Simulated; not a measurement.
## Polymorphs of AsP2

All numbers below come from DFT PBE, scalar-relativistic, plane waves, PAW. All cells share a 420 eV cutoff and Γ-centred k meshes spaced at most about 0.3 Å⁻¹ (about 0.25 or finer for metals, 2π included). No spin polarisation.

Formation energies are uncorrected and refer to the elements' standard structures at the same level. The references include black phosphorus.

These are static total energies at zero pressure. Larger cells and other orderings weren't all tried, so the list isn't exhaustive. No dispersion correction is applied, so the spacing and binding between layers, chains or molecules are poorly described (Imm2, I4/mmm), and this can change margins and order among such cells. In Imm2, I4/mmm an odd number of electrons in the primitive cell allows no gap without spin; a larger cell or a magnetic state could open one. The reference forms of As and P are held partly by dispersion forces, which this level lacks.

Invented guesses were relaxed alike, and ends that match in structure were merged. ΔE counts from the first row. Coordination counts all near atoms (for each partner element, those within 1.25 times its shortest distance or 1.15 times the sum of covalent radii, where it is the nearest in units of that sum or under 1.3; a plus sign parts groups by distance over the sum of covalent radii; the shortest distance is added where it exceeds 1.18 times the sum of covalent radii). The ends were matched against large subsets of the Crystallography Open Database and the Materials Project, so a missing match doesn't prove that a structure is unreported.

```
#                                        reached from                type and space group  atoms  Å³/atom                     coordination  ΔE (meV/atom)  gap on mesh (eV)  in databases
1                               marcasite type (Pnnm)            marcasite, Pnnm (No. 58)      6     19.7                      As 6, P 1+3              0              0.00      no match
2       5-, 6-connected net, elements by coordination                    P4/mbm (No. 127)      6     18.7                      As 6, P 1+4             23              0.00      no match
3       4-, 6-connected net, elements by coordination                  P6_3/mmc (No. 194)      6     20.8                      As 6, P 1+3             60              0.00      no match
4                  random cell with space group P-4m2                    P4/mmm (No. 123)      6     25.7                        As 4, P 4             93              0.00      no match
5  a relaxed cell, shaken at random and relaxed again                       Imm2 (No. 44)      3     26.0                        As 4, P 3            191              0.00      no match
6                                  CaC2 type (I4/mmm)                    I4/mmm (No. 139)      3     21.4           As 8 from 2.7 Å, P 1+4            273              0.00      no match
7                      cubic Laves (C15) type (Fd-3m)  cubic Laves (C15), Fd-3m (No. 227)      6     16.2  As 4 from 3.2 Å, P 6 from 2.6 Å            573              0.00      no match
```

The lowest: Space group Pnnm (No. 58), orthorhombic, a = 4.982 Å, b = 6.178 Å, c = 3.845 Å. P has 1 P at 2.13 Å and 3 As at 2.60 Å; As has 6 P at 2.60 Å. Its energy over the elements is +0.20 eV/atom. The separate elements lie lower, so it is unstable against them. An observed structure of this formula, if there is one, may be missing.

```yaml
crystal:
  lattice:
    - [4.98227, 0.00000, 0.00000]
    - [0.00000, 6.17782, 0.00000]
    - [0.00000, 0.00000, 3.84527]
  atoms:
    - { symbol: P, position: [0.17167, 0.39764, 0.00000] }
    - { symbol: P, position: [0.82833, 0.60236, 0.00000] }
    - { symbol: P, position: [0.67167, 0.10236, 0.50000] }
    - { symbol: P, position: [0.32833, 0.89764, 0.50000] }
    - { symbol: As, position: [0.00000, 0.00000, 0.00000] }
    - { symbol: As, position: [0.50000, 0.50000, 0.50000] }
```

The second: Space group P4/mbm (No. 127), tetragonal, a = 6.582 Å, c = 2.595 Å. P is surrounded by 1 P at 2.20 Å, 2 P at 2.60 Å and 2 As at 2.63 Å; As has 2 As at 2.60 Å and 4 P at 2.63 Å. Counting all near atoms, the first has As 6, P 1+3 and the second has As 6, P 1+4. The first holds P–P pairs (shortest 2.13 Å); the second holds P–P pairs (shortest 2.20 Å) and As–As chains (shortest 2.60 Å). Cells relaxed within their symmetry can be saddle points. Some types were kept out of the candidates beforehand, so the set may lack a known form.
